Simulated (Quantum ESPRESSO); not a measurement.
# MgO (Periclase): zone-centre phonons, part 2 of 4

Which modes does MgO (Periclase) have at the zone centre?

Quantum ESPRESSO 7.5; DFT LDA, scalar-relativistic, plane waves, PseudoDojo norm-conserving pseudopotentials.

So far. Step 2 (A first look): A gap of 4.7 eV opens on this mesh, so the crystal is taken as an insulator; the start stands at -6.5 GPa. Step 4 (Self-consistent run for the response): The cell stands at -0.008 GPa, close enough for phonons.

The database entry behind the starting cell differs from later determinations by our own check (about 0.1 % long), so it need not match the best structure at ambient conditions.

### Step 5. Zone-centre response

At q = 0 one unit cell holds all displacements; symmetry groups them into irreducible representations that are solved one by one. The response to a field gives ε∞ and the Born charges, which polar modes need.

Input file ph.in:

```
phonons
&inputph
   prefix = 'x'
   outdir = './tmp'
   fildyn = 'g.dyn'
   tr2_ph = 1.0d-18
   epsil = .true.
/
0.000000000000 0.000000000000 0.000000000000
```

Command:

```
$ OMP_NUM_THREADS=1 mpirun -n 4 ph.x -nk 4 -in ph.in > ph.out
```

Output:

```text
[banners, grids, parts of the stress and lines that vanish by symmetry left out]
[banner, memory and clock lines left out]
Program PHONON v.7.5

     ./tmp/x.save/

     IMPORTANT: XC functional enforced from input :
     Exchange-correlation= PW
                           (   1   4   0   0   0   0   0)
     Any further DFT definition will be discarded
     Please, verify this is what you really want

     G-vector sticks info

     Reading collected, re-writing distributed wavefunctions in ./tmp/

     Number and degeneracy of irreps per q-point
       N         xq(1)         xq(2)         xq(3)   N irreps
       1   0.000000000   0.000000000   0.000000000       2
        3   3

     Calculation of q =    0.0000000   0.0000000   0.0000000

     phonons

     bravais-lattice index     =            2
     lattice parameter (alat)  =       7.8619  a.u.
     unit-cell volume          =     121.4831 (a.u.)^3
     number of atoms/cell      =            2
     number of atomic types    =            2
     kinetic-energy cut-off    =      92.0000  Ry
     charge density cut-off    =     368.0000  Ry
     convergence threshold     =      1.0E-18
     beta                      =       0.7000
     number of iterations used =            4
     Exchange-correlation= PW
                           (   1   4   0   0   0   0   0)

     celldm(1)=    7.86186  celldm(2)=    0.00000  celldm(3)=    0.00000
     celldm(4)=    0.00000  celldm(5)=    0.00000  celldm(6)=    0.00000

     crystal axes: (cart. coord. in units of alat)
               a(1) = ( -0.5000  0.0000  0.5000 )
               a(2) = (  0.0000  0.5000  0.5000 )
               a(3) = ( -0.5000  0.5000  0.0000 )

     reciprocal axes: (cart. coord. in units 2 pi/alat)
               b(1) = ( -1.0000 -1.0000  1.0000 )
               b(2) = (  1.0000  1.0000  1.0000 )
               b(3) = ( -1.0000  1.0000 -1.0000 )

     Atoms inside the unit cell:

     Cartesian axes

     site n.  atom      mass           positions (alat units)
        1  Mg     24.3050   tau(    1) = (    0.00000    0.00000    0.00000  )
        2  O      15.9990   tau(    2) = (   -0.50000    0.50000    0.50000  )

     Computing dynamical matrix for
                    q = (   0.0000000   0.0000000   0.0000000 )

     49 Sym.Ops. (with q -> -q+G )

     G cutoff =  576.1541  (  14361 G-vectors)     FFT grid: ( 36, 36, 36)
     number of k points=    72
                       cart. coord. in units 2pi/alat
        k(    1) = (   0.0000000   0.0000000   0.0000000), wk =   0.0011574
        k(    2) = (  -0.0833333   0.0833333  -0.0833333), wk =   0.0092593
        k(    3) = (  -0.1666667   0.1666667  -0.1666667), wk =   0.0092593
        [... further k-points left out ...]

     PseudoPot. # 1 for Mg read from file:
     ./pseudo/Mg.upf
     Pseudo is Norm-conserving, Zval = 10.0
     Using radial grid of 1510 points,  4 beta functions with:
                l(1) =   0
                l(2) =   0
                l(3) =   1
                l(4) =   1

     PseudoPot. # 2 for O  read from file:
     ./pseudo/O.upf
     Pseudo is Norm-conserving + core correction, Zval =  6.0
     Using radial grid of  926 points,  5 beta functions with:
                l(1) =   0
                l(2) =   0
                l(3) =   1
                l(4) =   1
                l(5) =   2

     Mode symmetry, O_h (m-3m)  point group:

     Electric field:
     Dielectric constant
     Born effective charges as d Force / d E

     Atomic displacements:
     There are    2 irreducible representations

     Representation     1      3 modes -  To be done

     Representation     2      3 modes -  To be done

     Alpha used in Ewald sum =   2.8000

     Electric Fields Calculation

      iter #   1   av.it.:   5.9
      thresh= 1.000E-02 alpha_mix =  0.700 |ddv_scf|^2 =  8.633E-09

      iter #   2   av.it.:  11.5
      thresh= 9.291E-06 alpha_mix =  0.700 |ddv_scf|^2 =  9.351E-11

      iter #   3   av.it.:  11.6
      thresh= 9.670E-07 alpha_mix =  0.700 |ddv_scf|^2 =  6.543E-12

      iter #   4   av.it.:  11.7
      thresh= 2.558E-07 alpha_mix =  0.700 |ddv_scf|^2 =  8.788E-14

      iter #   5   av.it.:  11.5
      thresh= 2.964E-08 alpha_mix =  0.700 |ddv_scf|^2 =  3.267E-16

      iter #   6   av.it.:  11.7
      thresh= 1.807E-09 alpha_mix =  0.700 |ddv_scf|^2 =  1.195E-18

      iter #   7   av.it.:  12.1
      thresh= 1.093E-10 alpha_mix =  0.700 |ddv_scf|^2 =  2.220E-20

     End of electric fields calculation

          Dielectric constant in cartesian axis

          (       3.171331150       0.000000000      -0.000000000 )
          (       0.000000000       3.171331150       0.000000000 )
          (      -0.000000000       0.000000000       3.171331150 )

          Effective charges (d Force / dE) in cartesian axis without acoustic sum rule applied (asr)

           atom    1  Mg    Mean Z*:        1.97179
      Ex  (        1.97179       -0.00000        0.00000 )
      Ey  (       -0.00000        1.97179        0.00000 )
      Ez  (       -0.00000        0.00000        1.97179 )
           atom    2  O     Mean Z*:       -1.97154
      Ex  (       -1.97154        0.00000       -0.00000 )
      Ey  (        0.00000       -1.97154       -0.00000 )
      Ez  (        0.00000        0.00000       -1.97154 )

          Effective charges Sum: Mean:        0.00026
              0.00026        0.00000        0.00000
              0.00000        0.00026        0.00000
             -0.00000       -0.00000        0.00026

          Effective charges (d Force / dE) in cartesian axis with asr applied:
           atom    1  Mg    Mean Z*:        1.97167
      E*x (        1.97167       -0.00000        0.00000 )
      E*y (       -0.00000        1.97167        0.00000 )
      E*z (       -0.00000       -0.00000        1.97167 )
           atom    2  O     Mean Z*:       -1.97167
      E*x (       -1.97167        0.00000       -0.00000 )
      E*y (        0.00000       -1.97167       -0.00000 )
      E*z (        0.00000        0.00000       -1.97167 )

     Representation #   1 modes #   1   2   3

     Self-consistent Calculation

      iter #   1   av.it.:   6.9
      thresh= 1.000E-02 alpha_mix =  0.700 |ddv_scf|^2 =  1.123E-06

      iter #   2   av.it.:  11.7
      thresh= 1.060E-04 alpha_mix =  0.700 |ddv_scf|^2 =  5.878E-09

      iter #   3   av.it.:  11.8
      thresh= 7.666E-06 alpha_mix =  0.700 |ddv_scf|^2 =  1.340E-10

      iter #   4   av.it.:  11.7
      thresh= 1.158E-06 alpha_mix =  0.700 |ddv_scf|^2 =  1.066E-12

      iter #   5   av.it.:  11.9
      thresh= 1.032E-07 alpha_mix =  0.700 |ddv_scf|^2 =  8.538E-16

      iter #   6   av.it.:  12.2
      thresh= 2.922E-09 alpha_mix =  0.700 |ddv_scf|^2 =  2.088E-17

      iter #   7   av.it.:  12.3
      thresh= 4.569E-10 alpha_mix =  0.700 |ddv_scf|^2 =  8.957E-20

     End of self-consistent calculation

     Convergence has been achieved

     Representation #   2 modes #   4   5   6

     Self-consistent Calculation

      iter #   1   av.it.:   7.9
      thresh= 1.000E-02 alpha_mix =  0.700 |ddv_scf|^2 =  4.370E-06

      iter #   2   av.it.:  11.9
      thresh= 2.090E-04 alpha_mix =  0.700 |ddv_scf|^2 =  1.824E-08

      iter #   3   av.it.:  12.4
      thresh= 1.350E-05 alpha_mix =  0.700 |ddv_scf|^2 =  8.734E-11

      iter #   4   av.it.:  12.2
      thresh= 9.346E-07 alpha_mix =  0.700 |ddv_scf|^2 =  5.192E-12

      iter #   5   av.it.:  12.2
      thresh= 2.279E-07 alpha_mix =  0.700 |ddv_scf|^2 =  2.969E-14

      iter #   6   av.it.:  12.1
      thresh= 1.723E-08 alpha_mix =  0.700 |ddv_scf|^2 =  4.366E-17

      iter #   7   av.it.:  11.8
      thresh= 6.608E-10 alpha_mix =  0.700 |ddv_scf|^2 =  3.112E-18

      iter #   8   av.it.:  12.4
      thresh= 1.764E-10 alpha_mix =  0.700 |ddv_scf|^2 =  5.670E-21

     End of self-consistent calculation

     Convergence has been achieved

     Number of q in the star =    1
     List of q in the star:
          1   0.000000000   0.000000000   0.000000000

          Dielectric constant in cartesian axis

          (       3.171331150       0.000000000      -0.000000000 )
          (       0.000000000       3.171331150       0.000000000 )
          (      -0.000000000       0.000000000       3.171331150 )

          Effective charges (d Force / dE) in cartesian axis without acoustic sum rule applied (asr)

           atom    1  Mg    Mean Z*:        1.97179
      Ex  (        1.97179       -0.00000        0.00000 )
      Ey  (       -0.00000        1.97179        0.00000 )
      Ez  (       -0.00000        0.00000        1.97179 )
           atom    2  O     Mean Z*:       -1.97154
      Ex  (       -1.97154        0.00000       -0.00000 )
      Ey  (        0.00000       -1.97154       -0.00000 )
      Ez  (        0.00000        0.00000       -1.97154 )

          Effective charges Sum: Mean:        0.00026
              0.00026        0.00000        0.00000
              0.00000        0.00026        0.00000
             -0.00000       -0.00000        0.00026

          Effective charges (d Force / dE) in cartesian axis with asr applied:
           atom    1  Mg    Mean Z*:        1.97167
      E*x (        1.97167       -0.00000        0.00000 )
      E*y (       -0.00000        1.97167        0.00000 )
      E*z (       -0.00000       -0.00000        1.97167 )
           atom    2  O     Mean Z*:       -1.97167
      E*x (       -1.97167        0.00000       -0.00000 )
      E*y (        0.00000       -1.97167       -0.00000 )
      E*z (        0.00000        0.00000       -1.97167 )

     Diagonalizing the dynamical matrix

     q = (    0.000000000   0.000000000   0.000000000 )

 **************************************************************************
     freq (    1) =       0.079905 [THz] =       2.665355 [cm-1]
     freq (    2) =       0.079905 [THz] =       2.665355 [cm-1]
     freq (    3) =       0.079905 [THz] =       2.665355 [cm-1]
     freq (    4) =      12.263852 [THz] =     409.078078 [cm-1]
     freq (    5) =      12.263852 [THz] =     409.078078 [cm-1]
     freq (    6) =      12.263852 [THz] =     409.078078 [cm-1]
 **************************************************************************

     Mode symmetry, O_h (m-3m)  point group:

     freq (   1-   3) =          2.7  [cm-1]   --> T_1u G_15  G_4- I
     freq (   4-   6) =        409.1  [cm-1]   --> T_1u G_15  G_4- I
```

Wall time 1.9 min (4 MPI ranks of Intel Xeon Platinum 8259CL at 2.50GHz (Skylake/Cascade Lake), shared host).

Read from the output:

- miss of the charge sum rule: 2.50e-4 e
- largest acoustic frequency at the zone centre before the sum rule: 2.67 cm⁻¹
- highest optical zone-centre mode (no LO-TO term): 409.1 cm⁻¹
- lowest optical zone-centre mode: 409.1 cm⁻¹
- mean high-frequency dielectric constant: 3.171
- largest Born charge in size (third of the trace): 1.972 e

Born charge (rows field, columns displacement), before the sum rule (e), principal values of the symmetric part by kind of site:

| atom | atoms with these values | low | middle | high | mean |
| --- | --- | --- | --- | --- | --- |
| Mg1 | 1 | 1.97 | 1.97 | 1.97 | 1.97 |
| O2 | 1 | -1.97 | -1.97 | -1.97 | -1.97 |

In full for Mg1:

```
1.97 0.00 0.00
0.00 1.97 0.00
0.00 0.00 1.97
```

High-frequency dielectric tensor:

```
3.17 0.00 0.00
0.00 3.17 0.00
0.00 0.00 3.17
```

The acoustic modes at Γ come out as far as 2.7 cm⁻¹ from zero, where they should vanish, a small numerical error; the Born charges miss their sum rule by 2.5e-4 e, which is good.

### Step 6. Modes with the sum rule

A rigid shift of the crystal must cost nothing, but grids and finite bases break this; the acoustic sum rule is imposed before the matrix is diagonalised again. With Born charges the intensities follow, and the static dielectric tensor.

Input file dynmat.in:

```
&input
   fildyn = 'g.dyn'
   asr = 'simple'
   fileig = 'dynmat.eig'
   lperm = .true.
/
```

Command:

```
$ dynmat.x -in dynmat.in > dynmat.out
```

Output:

```text
[banner, memory and clock lines left out]
Program DYNMAT v.7.5

     Reading Dynamical Matrix from file g.dyn
     ...Force constants read
     ...epsilon and Z* read
     A direction for q was not specified:TO-LO splitting will be absent

     Polarizability (A^3 units)
     multiply by 0.580121 for Clausius-Mossotti correction
         3.110538    0.000000   -0.000000
         0.000000    3.110538    0.000000
        -0.000000    0.000000    3.110538

     IR activities are in (D/A)^2/amu units

# mode   [cm-1]    [THz]      IR
    1     -0.00   -0.0000    0.0000
    2     -0.00   -0.0000    0.0000
    3      0.00    0.0000    0.0000
    4    409.07   12.2637    9.2960
    5    409.07   12.2637    9.2960
    6    409.07   12.2637    9.2960

Electronic dielectric permittivity tensor (relative, adimensional)
         3.171331    0.000000   -0.000000
         0.000000    3.171331    0.000000
        -0.000000    0.000000    3.171331

 ... with zone-center polar mode contributions
         9.752897    0.000000    0.000000
         0.000000    9.752897    0.000000
         0.000000    0.000000    9.752897
```

Elapsed: 0.62 s, on 1 thread.

This step gave:

```yaml
mean_static_dielectric_constant: 9.753
```

Unit eigenvectors of the mass-weighted matrix after the sum rule; no LO-TO term. The modes at Γ (shares of kinetic energy by element, %):

```
mode  frequency (cm⁻¹)  symmetry  Mg %  O %
   1               0.0  acoustic    60   40
   2               0.0  acoustic    60   40
   3               0.0  acoustic    60   40
   4             409.1       T1u    40   60
   5             409.1       T1u    40   60
   6             409.1       T1u    40   60
```

Displacements in mode 5 (409.1 cm⁻¹), the largest set to 1:
```
Mg1  0.00  0.00 -0.66
O2   0.00  0.00  1.00
```

Degenerate modes summed, no LO-TO term. Lines of the infrared spectrum (strongest = 100):

```
position (cm⁻¹)  lines merged  label  IR intensity, relative
            409             3    T1u                     100
```

Static dielectric tensor (ions relaxed, fixed cell):

```
9.75 0.00 0.00
0.00 9.75 0.00
0.00 0.00 9.75
```

The rule moves no optical mode by more than 0.1 cm⁻¹.

### Step 7. The LO-TO splitting (1 0 0)

A longitudinal polar mode sets up a macroscopic field that stiffens it; the term hangs on the direction from which q goes to zero.

Input file dynmat.in:

```
&input
   fildyn = 'g.dyn'
   asr = 'simple'
   fileig = 'dynmat.eig'
   q(1) = 1.0
   q(2) = 0.0
   q(3) = 0.0
/
```

Command:

```
$ dynmat.x -in dynmat.in > dynmat.out
```

Output:

```text
[banner, memory and clock lines left out]
Program DYNMAT v.7.5

     Reading Dynamical Matrix from file g.dyn
     ...Force constants read
     ...epsilon and Z* read

     Polarizability (A^3 units)
     multiply by 0.580121 for Clausius-Mossotti correction
         3.110538    0.000000   -0.000000
         0.000000    3.110538    0.000000
        -0.000000    0.000000    3.110538

     IR activities are in (D/A)^2/amu units

# mode   [cm-1]    [THz]      IR
    1     -0.00   -0.0000    0.0000
    2     -0.00   -0.0000    0.0000
    3      0.00    0.0000    0.0000
    4    409.07   12.2637    9.2960
    5    409.07   12.2637    9.2960
    6    717.37   21.5063    9.2960
```

Wall time 0.61 s (1 thread).

This step gave:

```
highest mode moved by the LO-TO term : 717.4 cm⁻¹
```

Zone-centre frequencies as printed; negative means imaginary. Modes:

| mode | frequency (cm⁻¹) |
| --- | --- |
| 1 | 0 |
| 2 | 0 |
| 3 | 0 |
| 4 | 409.1 |
| 5 | 409.1 |
| 6 | 717.4 |

The field moves one mode, from 409 to 717 cm⁻¹; the others stay.

### Step 8. Ground state, volume × 0.94

Bonds stiffen under compression, so frequencies follow the volume; the atoms are not relaxed anew.

Input file scf.in:

```
&control
   calculation = 'scf'
   prefix = 'x'
   outdir = './tmp'
   pseudo_dir = './pseudo'
   tprnfor = .true.
   tstress = .true.
/
&system
   ibrav = 2
   celldm(1) = 7.70136853
   nat = 2
   ntyp = 2
   ecutwfc = 92.0
   occupations = 'fixed'
   nbnd = 10
/
&electrons
   conv_thr = 1.0d-12
   mixing_beta = 0.7
   electron_maxstep = 100
/
ATOMIC_SPECIES
 Mg     24.3050  Mg.upf
 O      15.9990  O.upf
ATOMIC_POSITIONS crystal
 Mg     0.000000000   0.000000000   0.000000000
 O      0.500000000   0.500000000   0.500000000
K_POINTS automatic
 12 12 12 0 0 0
```

Command:

```
$ OMP_NUM_THREADS=1 mpirun -n 4 pw.x -nk 4 -in scf.in > scf.out
```

Output:

```text
[banners, grids, parts of the stress and lines that vanish by symmetry left out]
[banner, memory and clock lines left out]
Program PWSCF v.7.5

[...]
kinetic-energy cutoff     =      92.0000  Ry
     charge density cutoff     =     368.0000  Ry
     scf convergence threshold =      1.0E-12
[...]
Exchange-correlation= SLA  PW   NOGX NOGC
                           (   1   4   0   0   0   0   0)
[...]
48 Sym. Ops., with inversion, found
[...]
number of k points=    72
[...]
End of self-consistent calculation
[...]
highest occupied, lowest unoccupied level (ev):     8.9735   14.6960
!    total energy              =    -151.83237126 Ry
[...]
convergence has been achieved in  16 iterations
[...]
atom    1 type  1   force =    -0.00000000   -0.00000000   -0.00000000
     atom    2 type  2   force =    -0.00000000   -0.00000000    0.00000000
     Total force =     0.000000     Total SCF correction =     0.000000
[...]
total   stress  (Ry/bohr**3)                   (kbar)     P=      120.95
[...]
XML data file, charge density, pseudopotentials, collected wavefunctions
```

Run time: 10 s. Hardware: 4 MPI ranks; 40 s of CPU time.

This step gave:

```yaml
volume_per_atom: 8.461 Å³
pressure: 12.10 GPa
gap_on_the_k_mesh: 5.723 eV
```

(Part 2 of 4 ends here.)

[Host names and launcher messages were left out of these logs when they were recorded.]

[Logs are printed without paths, hosts, clocks, repeated set-up lines and the standing remarks that a program may print on its own settings, such as how far it seeks lower states.]

[Hosts, paths, dates, database ids (printed as entryN), source tags and the programs' standing remarks are cut or masked in the printed files.]
